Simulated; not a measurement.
Input

```yaml
crystal:
  lattice:
    - [2.2924582305, 1.3235513765, 4.0467531177]
    - [-2.2924582305, 1.3235513765, 4.0467531177]
    - [0.0, -2.647102753, 4.0467531177]
  atoms:
    - { symbol: Bi, position: [0.2337113826, 0.2337113826, 0.2337113826] }
    - { symbol: Bi, position: [0.7662886174, 0.7662886174, 0.7662886174] }
hamiltonian:
  xc: pbe
  pseudopotentials:
    kind: paw
    paw:
      Bi: "pseudopotentials/Bi.paw"
basis:
  ecutwfc: 420
  fft_grid_basis: typed
kpoints:
  mp_grid: { grid: [8, 8, 8], shift: [0, 0, 0] }
magnetization:
  spin_polarized: false
scf:
  occupations: { method: fermi_dirac, width: 0.6 }
  lower_state_search: "off"
output:
  stress: true
```

Output

```
band count auto-derived: 24 (N_el = 30.0; filled up to band 15; 19 by the electrons, moments and atoms)
Engine: dft, x86_64-unknown-linux-gnu
Pseudopotentials: kind: paw
Pseudopotential: Bi, paw, valence charge 15, recommended cutoff 420 eV (normal) 
Functional definition: PBE
  parameter kappa = 0.804
  parameter beta = 0.06672455060314922
  exchange = pbe_x(kappa = kappa, mu = beta*pi^2/3)
  correlation = pbe_c(beta = beta)
Crystal: 2 atoms, lattice volume = 73.672 Å³
Basis set: ecut = 420 eV, 1465 PW (Γ)
Bands: 24, of which v1, the nominal top of the filled ones, is band 15 counted from 1 (14 counted from 0)
Symmetry: 12 space group operations
Space group: R-3m (ITA 166), of the structure as read, at distance tolerance 4.2e-5 Å
k-points: 65 of 512
Non-local potential: Bi, projectors of the file, l = 0: 2, l = 1: 2, l = 2: 2, l = 3: 2
PAW form: soft (Blöchl's): semilocal exchange-correlation on the pseudo side does not see the compensation charge
PAW one-centre angular grid: Bi, 590 points (default); XC on 64 Gauss nodes
Initial density: superposition of atomic densities (neutral atoms: chi_scale 0, normalization atom), corrected by the library's trained network
Initial wavefunctions: pseudopotential atomic-orbital guess
Functional: x = pbe(κ = 0.804, μ = 0.2195149727645171), c = pbe(β = 0.06672455060314922)
SCF iter   1: F=—  HF=-24793.669960 eV  |F-HF|=—  |Δ(HF+E_count)|=         —  Δρ=2.01e-3  dr2=4.62e-3  ethr=1.77e-3  ⟨swp⟩=7.9  Hψ=7770  notcnv=0
SCF iter   2: F=—  HF=-24793.668719 eV  |F-HF|=—  |Δ(HF+E_count)|=   1.24e-3  Δρ=1.36e-3  dr2=2.27e-3  ethr=1.54e-5  ⟨swp⟩=2.2  Hψ=2715  notcnv=0
SCF iter   3: F=—  HF=-24793.668593 eV  |F-HF|=—  |Δ(HF+E_count)|=   1.26e-4  Δρ=5.44e-4  dr2=2.69e-4  ethr=7.58e-6  ⟨swp⟩=2.9  Hψ=2639  notcnv=0
SCF iter   4: F=—  HF=-24793.668537 eV  |F-HF|=—  |Δ(HF+E_count)|=   5.54e-5  Δρ=2.74e-4  dr2=4.33e-5  ethr=8.98e-7  ⟨swp⟩=2.0  Hψ=2413  notcnv=0
SCF iter   5: F=—  HF=-24793.668517 eV  |F-HF|=—  |Δ(HF+E_count)|=   2.04e-5  Δρ=8.82e-5  dr2=5.24e-6  ethr=1.44e-7  ⟨swp⟩=2.0  Hψ=2573  notcnv=0
SCF iter   6: F=—  HF=-24793.668517 eV  |F-HF|=—  |Δ(HF+E_count)|=   2.73e-7  Δρ=4.43e-5  dr2=1.34e-6  ethr=1.75e-8  ⟨swp⟩=2.3  Hψ=2200  notcnv=0
SCF iter   7: F=—  HF=-24793.668517 eV  |F-HF|=—  |Δ(HF+E_count)|=   3.89e-7  Δρ=1.16e-5  dr2=1.09e-7  ethr=4.48e-9  ⟨swp⟩=2.4  Hψ=2719  notcnv=0
SCF iter   8: F=-24793.668517 eV  HF=-24793.668517 eV  |F-HF|=2.33e-10  |Δ(HF+E_count)|=   4.32e-8  Δρ=9.21e-7  dr2=9.86e-10  ethr=3.33e-10  ⟨swp⟩=5.0  Hψ=5268  notcnv=0
SCF 1 converged in 8 iterations: F = -24793.668517 eV  dr2 = 9.86e-10
SCF converged after 8 iterations
Free energy (F): -24793.668517 eV
Harris-Foulkes:  -24793.668517 eV  (|F-HF|=2.33e-10)
Internal energy: -24792.292617 eV  (E = F + TS)
E sigma→0 (E₀):  -24792.980567 eV
Entropy (-TS):   -1.375900 eV (-687.950 meV/atom)
Fermi energy:    9.151480 eV
--- Per-component energies (eV) ---
  E_band       = -235.284496
  E_kinetic    = 604.588664
  E_local      = -3182.030932  (includes V_loc(G=0)·N_el)
  E_nonlocal   = 1119.035926
  E_hartree    = 1041.377011
  E_xc         = -301.826525
  E_vxc        = -287.517603  (∫ρ·V_xc dr)
  E_paw        = -21326.352943  (= ΣΔE_a)
  E_vpaw       = -572.113757  (= ΣTr[D̂ρ^β])
  E_aug_tail   = -0.000875  (compensation charges beyond the density's cutoff)
  E_ewald      = -2747.082945
  E_smearing   = -1.375900  (= −TS)
  E_closure    = -0.000000  (closes the sum)
  Σ components = -24793.668517   (vs F -24793.668517, Δ=0.00e0)
--- Stress (GPa, compression-positive) ---
        1.743651      -0.000000      -0.000000
       -0.000000       1.743651      -0.000000
       -0.000000       0.000000       1.255086
  P = ⅓ Tr σ = 1.5808 GPa (15.808 kbar)
```

Launched by

```sh
dft run input.yaml --threads 1 --pin off --max-ram 3584MiB --backend cpu --events-out ev --progress --plain --runs-dir out
```

On 1 thread of Intel(R) Xeon(R) Platinum 8259CL CPU @ 2.50GHz (Skylake/Cascade Lake) (shared host) this took about 8 s of wall time and 8 s of CPU time.
